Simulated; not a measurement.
The calculation used an electronic-structure code, DFT PBE, scalar-relativistic, plane waves, PAW. Several structures of ZrO5 were relaxed, and the powder pattern of one of them was computed from 10° to 70° in 2θ (λ = 1.5406 Å; lines under 1 % are left out).

Cu Kα1 powder pattern (kinematic, no thermal factors).
2θ (°) (relative intensity): 17.91 (55), 26.85 (100), 32.46 (42), 36.28 (51), 45.71 (46), 47.42 (30), 51.09 (68), 55.33 (6), 55.69 (3), 58.64 (21), 61.14 (26), 62.88 (8), 67.98 (7)

**Question.** Which structure gives it?
A.

Space group P-62m (No. 189). a = 3.831 Å, b = 3.831 Å, c = 4.948 Å, α = 90.00°, β = 90.00°, γ = 120.00°
```json
{"atom": "Zr", "site": "1a", "symmetry": "-62m", "x": "0.0000", "y": "0.0000", "z": "0.0000"}
{"atom": "O", "site": "3g", "symmetry": "m2m", "x": "0.7617", "y": "0.0000", "z": "0.5000"}
{"atom": "O", "site": "2c", "symmetry": "-6..", "x": "0.3333", "y": "0.6667", "z": "0.0000"}
```

B.

Space group P6/mmm (No. 191). a = 3.734 Å, b = 3.734 Å, c = 5.614 Å, α = 90.00°, β = 90.00°, γ = 120.00°
```
atom  site  symmetry       x       y       z
  Zr    1a     6/mmm  0.0000  0.0000  0.0000
   O    3g       mmm  0.5000  0.0000  0.5000
   O    2c      -6m2  0.3333  0.6667  0.0000
```

C.

Space group P4/mmm (No. 123). a = 2.879 Å, b = 2.879 Å, c = 10.661 Å, α = 90.00°, β = 90.00°, γ = 90.00°
```
atom  site  symmetry       x       y       z
  Zr    1c     4/mmm  0.5000  0.5000  0.0000
   O    2h       4mm  0.5000  0.5000  0.4410
   O    2g       4mm  0.0000  0.0000  0.1042
   O    1b     4/mmm  0.0000  0.0000  0.5000
```

**Answer.** A. Its strongest line, at 2θ = 26.85°, has d = λ/(2 sin θ) = 3.318 Å and is the (1 0 0) reflection of the conventional P-62m cell with a = 3.831 Å, c = 4.948 Å. The others have their strongest lines at 31.9° (B); 16.6° (C).

The cells needn't be stable.
